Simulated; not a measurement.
**Two states of NiO**

```
Ni O
1.0
     4.19190    2.09595    2.09595
     2.09595    4.19190    2.09595
     2.09595    2.09595    4.19190
Ni O
2 2
Direct
  0.00000 0.00000 0.00000
  0.50000 0.50000 0.50000
  0.25000 0.25000 0.25000
  0.75000 0.75000 0.75000
```

Level: r2SCAN; 500 eV; 7×7×7 Γ-centred mesh; gaussian occupations (width 0.0135 eV); the program, fixed geometry.

State A: Ni1 up, Ni2 down (collinear spin). State B: Ni1 up, Ni2 up (collinear spin).

Question: Which state is lower, and how do they differ?

Answer: State A is lower by 81.5 meV an atom at zero smearing.

```tsv
state	free energy (meV/atom)	largest moment in a small sphere (μB)	net moment (μB/cell)	gap on mesh (eV)	pressure (GPa)	largest force (eV/Å)
A	0.0	1.58	0.00	2.50	-4.3	0.00
B	81.5	1.67	4.00	0.83	-0.5	0.00
```

Origin: a known structure type with other elements, at an estimated volume, so it need not be a known compound. Caveats: gaps of Fe, Co and Ni magnets come out low on these datasets; an odd or shifted mesh can miss the band edges, so this level's true gap may be smaller.

Of two timed runs behind this (inputs of 4 atoms), the shorter needed 44 s of wall time and the longer 48 s, on one thread (processor not recorded). The program was a development build.
